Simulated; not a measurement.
## Relaxing osmium (simple cubic)

Computed with DFT, PBE, plane waves (420 eV) with PAW, scalar-relativistic.

k-point mesh 13×13×13, Fermi-Dirac smearing 0.1 eV, no spin polarisation. Cell and atoms relax.

Starting structure:

```
CELL_PARAMETERS angstrom
2.47227 0.00000 0.00000
0.00000 2.47227 0.00000
0.00000 0.00000 2.47227
ATOMIC_POSITIONS crystal
Os 0.00000 0.00000 0.00000
```

Question: The pressure at the start is 34.8 GPa. By how much does the volume change?

Answer: From 15.11 to 16.73 Å³ per atom, 10.7 %. The final cell has a = 2.558 Å.

Question: How much energy does the relaxation gain?

Answer: 159.7 meV per atom.

Path of the relaxation (the plane waves are chosen anew near the end, which can shift the energy a little):

```json
{"step": "0", "E − E(final) (meV/atom)": "159.72", "V (Å³/atom)": "15.111", "P (GPa)": "34.79", "max force (eV/Å)": "0.000"}
{"step": "1", "E − E(final) (meV/atom)": "23.82", "V (Å³/atom)": "17.430", "P (GPa)": "-10.09", "max force (eV/Å)": "0.000"}
{"step": "2", "E − E(final) (meV/atom)": "1.37", "V (Å³/atom)": "16.849", "P (GPa)": "-1.88", "max force (eV/Å)": "0.000"}
{"step": "3", "E − E(final) (meV/atom)": "0.61", "V (Å³/atom)": "16.721", "P (GPa)": "0.15", "max force (eV/Å)": "0.000"}
{"step": "4", "E − E(final) (meV/atom)": "0.61", "V (Å³/atom)": "16.730", "P (GPa)": "0.00", "max force (eV/Å)": "0.000"}
{"step": "5", "E − E(final) (meV/atom)": "0.00", "V (Å³/atom)": "16.730", "P (GPa)": "-0.02", "max force (eV/Å)": "0.000"}
```

The PBE relaxation behind this took 10 s on one thread of Intel Xeon Platinum 8259CL (Skylake/Cascade Lake). Launch command: `dft run input.yaml --threads 1 --pin off --max-ram 3584MiB --backend cpu --events-out ev --progress --plain --runs-dir out`. The host was shared, and the program was a development build.
